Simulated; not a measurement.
Level of theory: DFT PBE, scalar-relativistic, plane waves, PAW. Settings: cutoff 420 eV, Γ-centred meshes spaced at most about 0.3 Å⁻¹, and about 0.25 Å⁻¹ or finer for metals (2π included), Gaussian smearing. No spin polarisation in the final relaxations.

All energies are static (0 K, no zero-point motion).

Two forms of MgNi3Te4 were relaxed alike.

A.

```
Mg Ni Te
1.0
     5.91253    0.00000    0.00000
     0.00000    5.91253    0.00000
     0.00000    0.00000    5.91253
Mg Ni Te
1 3 4
Cartesian
  0.0000 0.0000 0.0000
  0.0000 2.9563 2.9563
  2.9563 0.0000 2.9563
  2.9563 2.9563 0.0000
  1.6125 1.6125 4.3000
  1.6125 4.3000 1.6125
  4.3000 1.6125 1.6125
  4.3000 4.3000 4.3000
```

B.

```
Mg Ni Te
1.0
     4.10152    0.00000    0.00000
    -2.05076    3.55202    0.00000
     0.00000    0.00000   11.23476
Mg Ni Te
1 3 4
Direct
  0.00000 0.00000 0.00000
  0.00000 0.00000 0.50000
  0.00000 0.00000 0.26184
  0.00000 0.00000 0.73816
  0.33333 0.66667 0.15632
  0.33333 0.66667 0.61132
  0.66667 0.33333 0.38868
  0.66667 0.33333 0.84368
```

Problem. Which is lower in energy, and by how much?

Solution. B is lower, by 83 meV/atom. A has Mg and Ni ordered on zinc blende sites, space group P-43m (No. 215), 25.8 Å³/atom and no gap on its mesh; B has Mg and Ni ordered on nickel arsenide sites, space group P-3m1 (No. 164), 20.5 Å³/atom and no gap. Counting Te atoms around Mg and Ni (those within 1.25 times the shortest such distance or 1.15 times the sum of covalent radii), A has Mg 4, Ni 4 and B has Mg 6, Ni 6. The denser one is the lower, and pressure would at first widen the difference. Both come from invented guesses.

Spin–orbit coupling, which can matter for Te, is left out. Trial moments died out on the coarse mesh in P-43m and P-3m1; another magnetic start might hold. With atoms moved at random, P-3m1 came back. Other cells relaxed within their symmetry can be saddle points.

Wall time of the runs with 8 atoms in the input, where recorded: PBE single point (2 runs), 36 to 52 s each; PBE cell relaxation (2 runs), 1.9 to 5.1 min each. They ran on one thread of Intel Xeon Platinum 8259CL (Skylake/Cascade Lake). Launch command: `dft run input.yaml --threads 1 --pin off --max-ram 2560MiB --backend cpu --events-out ev --progress --plain --runs-dir out`. This isn't a like-for-like benchmark. The hosts were shared, so the times are rough. The program was a development build.
